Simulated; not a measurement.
Input for the program (plane-wave DFT, PAW):

```yaml
crystal:
  lattice:
    - [3.594908, -4.928517, 0.479083]
    - [3.81184, 5.099871, 0.010728]
    - [0.830705, -0.353825, 9.460138]
  atoms:
    - { symbol: Mg, position: [0.3701724122, 0.0898519746, 0.6731331205] }
    - { symbol: Mg, position: [0.6708733682, 0.3826903767, 0.420033865] }
    - { symbol: Mg, position: [0.6797390295, 0.425879313, 0.8668374027] }
    - { symbol: Mg, position: [0.2975879011, 0.8277259171, 0.3437273466] }
    - { symbol: Pd, position: [0.8617839008, 0.2639034463, 0.6301012432] }
    - { symbol: Pd, position: [0.1149006812, 0.295153508, 0.8757682345] }
    - { symbol: Pd, position: [0.7219308911, 0.932349555, 0.4094984932] }
    - { symbol: Pd, position: [0.0790360501, 0.7613485174, 0.8692992477] }
    - { symbol: In, position: [0.7722870403, 0.1861387542, 0.1467507903] }
    - { symbol: In, position: [0.7787591201, 0.6892737723, 0.1615106229] }
    - { symbol: In, position: [0.9138381924, 0.7363773673, 0.5978068089] }
    - { symbol: In, position: [0.7126011029, 0.9405062173, 0.8531746156] }
    - { symbol: Sn, position: [0.2784784137, 0.0652708584, 0.0551319333] }
    - { symbol: Sn, position: [0.2769811466, 0.5747094261, 0.0725305338] }
    - { symbol: Sn, position: [0.3401607027, 0.5874193968, 0.6383404631] }
    - { symbol: Sn, position: [0.1561366502, 0.2571686482, 0.3848597609] }
basis:
  ecutwfc: 420
kpoints:
  mp_grid: { grid: [6, 6, 4] }
hamiltonian:
  xc: pbe
scf:
  occupations: { method: gaussian, width: 0.1 }
  n_extra_bands: 8
output:
  forces: true
  stress: true
  eigenvalues: true
  populations: true
  dos:
    method: { smearing: { sigma: 0.1, scheme: gaussian } }
    projected: true
    de: 0.02
  write_density: true
  write_potential: true
  elf: true
  volumetric_format: npy
```

Run as
```bash
dft run input.yaml --threads 4 --pin off --max-ram 9216MiB --backend cpu --events-out ev --progress --plain --runs-dir out
```

Theory: DFT PBE, scalar-relativistic, plane waves, PAW.

Part of what the program printed, abridged (iterations and final results):

```
SCF iter   1: F=—  HF=-82079.433840 eV  |F-HF|=—  |Δ(HF+E_count)|=         —  Δρ=2.58e-3  dr2=3.54e-2  ethr=1.77e-3  ⟨swp⟩=5.0  Hψ=33871  notcnv=0
SCF iter   2: F=—  HF=-82079.431303 eV  |F-HF|=—  |Δ(HF+E_count)|=   2.54e-3  Δρ=1.28e-3  dr2=6.73e-3  ethr=1.61e-5  ⟨swp⟩=2.3  Hψ=17953  notcnv=0
SCF iter   3: F=—  HF=-82079.431199 eV  |F-HF|=—  |Δ(HF+E_count)|=   1.05e-4  Δρ=6.93e-4  dr2=3.16e-3  ethr=3.06e-6  ⟨swp⟩=2.1  Hψ=13013  notcnv=0
SCF iter   4: F=—  HF=-82079.431017 eV  |F-HF|=—  |Δ(HF+E_count)|=   1.82e-4  Δρ=2.17e-4  dr2=2.58e-4  ethr=1.43e-6  ⟨swp⟩=2.0  Hψ=11617  notcnv=0
SCF iter   5: F=—  HF=-82079.430989 eV  |F-HF|=—  |Δ(HF+E_count)|=   2.77e-5  Δρ=1.34e-4  dr2=9.71e-5  ethr=1.17e-7  ⟨swp⟩=2.0  Hψ=16133  notcnv=0
SCF iter   6: F=—  HF=-82079.431007 eV  |F-HF|=—  |Δ(HF+E_count)|=   1.78e-5  Δρ=3.51e-5  dr2=8.85e-6  ethr=4.41e-8  ⟨swp⟩=2.0  Hψ=16131  notcnv=0
SCF iter   7: F=—  HF=-82079.431006 eV  |F-HF|=—  |Δ(HF+E_count)|=   7.74e-7  Δρ=1.49e-5  dr2=1.79e-6  ethr=4.02e-9  ⟨swp⟩=2.0  Hψ=11444  notcnv=0
SCF iter   8: F=—  HF=-82079.431006 eV  |F-HF|=—  |Δ(HF+E_count)|=   1.04e-7  Δρ=1.30e-5  dr2=8.39e-7  ethr=8.15e-10  ⟨swp⟩=2.0  Hψ=16385  notcnv=0
SCF iter   9: F=-82079.431006 eV  HF=-82079.431006 eV  |F-HF|=5.13e-8  |Δ(HF+E_count)|=   1.12e-7  Δρ=3.46e-6  dr2=7.99e-8  ethr=4.55e-11  ⟨swp⟩=11.0  Hψ=76556  notcnv=0
SCF 1 converged in 9 iterations: F = -82079.431006 eV  dr2 = 7.99e-8
SCF converged after 9 iterations
Free energy (F): -82079.431006 eV
Harris-Foulkes:  -82079.431006 eV  (|F-HF|=5.13e-8)
Internal energy: -82079.399306 eV  (E = F + TS)
E sigma→0 (E₀):  -82079.415156 eV
Entropy (-TS):   -0.031700 eV (-1.981 meV/atom)
Fermi energy:    11.511682 eV
--- Per-component energies (eV) ---
  E_band       = -2708.002946
  E_kinetic    = 4078.830392
  E_local      = -24661.360025  (includes V_loc(G=0)·N_el)
  E_nonlocal   = 2587.187915
  E_hartree    = 10566.408346
  E_xc         = -3185.016648
  E_vxc        = -1781.181180  (∫ρ·V_xc dr)
  E_paw        = -49334.691372  (= ΣΔE_a)
  E_vpaw       = -4064.307435  (= ΣTr[D̂ρ^β])
  E_aug_tail   = 0.000906  (compensation charges beyond the density's cutoff)
  E_ewald      = -22130.758821
  E_smearing   = -0.031700  (= −TS)
--- Forces (eV/Å), atoms counted from 1 ---
  atom   1  Mg     0.01639816    -0.02965224     0.03068316
  atom   2  Mg    -0.03913883    -0.02116925    -0.02949658
  atom   3  Mg    -0.02973218     0.00926767     0.02932491
  atom   4  Mg     0.00774485    -0.01753835    -0.06598648
  atom   5  Pd     0.00842116     0.01223303     0.00361085
  atom   6  Pd     0.00633490     0.03024832    -0.00670723
  atom   7  Pd    -0.04695409     0.01336083     0.00733884
  atom   8  Pd    -0.02931616     0.02085193    -0.01724317
  atom   9  In     0.00649108    -0.00918894    -0.01318759
  atom  10  In    -0.01400591     0.02354661    -0.03553977
  atom  11  In     0.03730526     0.04376069     0.02911853
  atom  12  In     0.00796114     0.05440456     0.05241106
  atom  13  Sn     0.00985749    -0.02376940     0.04032092
  atom  14  Sn     0.04480137    -0.03282384     0.01750495
  atom  15  Sn    -0.00972462    -0.01181132     0.07633615
  atom  16  Sn     0.02355295    -0.06176107    -0.11851621
--- Stress (GPa, compression-positive) ---
        0.160302       0.081657      -0.043655
        0.081657       0.054279       0.144671
       -0.043655       0.144671      -0.069960
  P = ⅓ Tr σ = 0.0482 GPa (0.482 kbar)
--- Band table (eV; the first three rows and the last of 76) ---
  k-point 0: bands = ["-73.1018", "-73.0811", "-72.9162", "-72.9075", "-64.8805", "-64.7045", "-64.6324", "-64.6052", "-38.9141", "-38.8950", "-38.8425", "-38.8222", "-38.8087", "-38.7633", "-38.7463", "-38.7218", "-38.6689", "-38.6352", "-38.6110", "-38.5679", "-31.6468", "-31.6406", "-31.6190", "-31.4781", "-31.4512", "-31.4467", "-31.4059", "-31.3893", "-31.3803", "-31.3656", "-31.3642", "-31.3315", "-10.1491", "-10.0764", "-10.0397", "-9.9942", "-9.9876", "-9.9811", "-9.9719", "-9.9597", "-9.9494", "-9.9436", "-9.9377", "-9.9008", "-9.8903", "-9.8830", "-9.8804", "-9.8633", "-9.8438", "-9.8305", "-9.8214", "-9.8055", "-3.3194", "-3.2626", "-3.2072", "-3.1882", "-3.1567", "-3.1180", "-3.1 ...
  k-point 1: bands = ["-73.1018", "-73.0811", "-72.9162", "-72.9075", "-64.8805", "-64.7045", "-64.6324", "-64.6052", "-38.9141", "-38.8950", "-38.8425", "-38.8222", "-38.8087", "-38.7633", "-38.7463", "-38.7218", "-38.6689", "-38.6352", "-38.6110", "-38.5679", "-31.6468", "-31.6406", "-31.6190", "-31.4781", "-31.4512", "-31.4467", "-31.4059", "-31.3893", "-31.3803", "-31.3656", "-31.3642", "-31.3315", "-10.1491", "-10.0764", "-10.0397", "-9.9942", "-9.9879", "-9.9810", "-9.9719", "-9.9598", "-9.9491", "-9.9435", "-9.9377", "-9.9007", "-9.8905", "-9.8825", "-9.8806", "-9.8632", "-9.8442", "-9.8305", "-9.8214", "-9.8055", "-3.3192", "-3.2622", "-3.2097", "-3.1884", "-3.1560", "-3.1177", "-3.1 ...
  k-point 2: bands = ["-73.1018", "-73.0811", "-72.9162", "-72.9075", "-64.8805", "-64.7045", "-64.6324", "-64.6052", "-38.9141", "-38.8950", "-38.8425", "-38.8222", "-38.8087", "-38.7633", "-38.7463", "-38.7218", "-38.6689", "-38.6352", "-38.6110", "-38.5679", "-31.6468", "-31.6406", "-31.6190", "-31.4781", "-31.4512", "-31.4467", "-31.4059", "-31.3893", "-31.3803", "-31.3656", "-31.3642", "-31.3315", "-10.1491", "-10.0764", "-10.0397", "-9.9942", "-9.9882", "-9.9809", "-9.9719", "-9.9599", "-9.9487", "-9.9435", "-9.9377", "-9.9006", "-9.8907", "-9.8822", "-9.8806", "-9.8632", "-9.8445", "-9.8305", "-9.8214", "-9.8054", "-3.3191", "-3.2617", "-3.2120", "-3.1886", "-3.1556", "-3.1170", "-3.1 ...
  k-point 75: bands = ["-73.1018", "-73.0812", "-72.9162", "-72.9076", "-64.8805", "-64.7045", "-64.6324", "-64.6052", "-38.9139", "-38.8952", "-38.8400", "-38.8221", "-38.8031", "-38.7716", "-38.7463", "-38.7218", "-38.6689", "-38.6352", "-38.6110", "-38.5679", "-31.6468", "-31.6406", "-31.6190", "-31.4781", "-31.4512", "-31.4467", "-31.4059", "-31.3893", "-31.3803", "-31.3656", "-31.3642", "-31.3315", "-10.0632", "-10.0485", "-10.0231", "-10.0113", "-10.0045", "-9.9862", "-9.9829", "-9.9700", "-9.9520", "-9.9478", "-9.9440", "-9.9400", "-9.9006", "-9.8882", "-9.8809", "-9.8625", "-9.8473", "-9.8308", "-9.8221", "-9.8051", "-3.2613", "-3.1837", "-3.1566", "-3.1326", "-3.1205", "-3.1066", "- ...
--- Löwdin populations: 16 sites ---
  site symbol q [e]
     0     Mg      8.8445
     1     Mg      8.7775
     2     Mg      8.7111
     3     Mg      8.7409
     4     Pd     17.5169
     5     Pd     17.4490
     6     Pd     17.4778
     7     Pd     17.4533
     8     In     13.6261
     9     In     13.6700
    10     In     14.1018
    11     In     13.8407
    12     Sn     14.4137
    13     Sn     14.3271
    14     Sn     14.7626
    15     Sn     14.6846
  spilling = 0.007284 (of n_electrons = 220.000000)
```

The calculation finished and met its thresholds.

Time: 3.6 min on 4 threads of Intel(R) Xeon(R) Processor @ 2.50GHz (Skylake/Cascade Lake) (shared host), peak memory 2.6 GiB.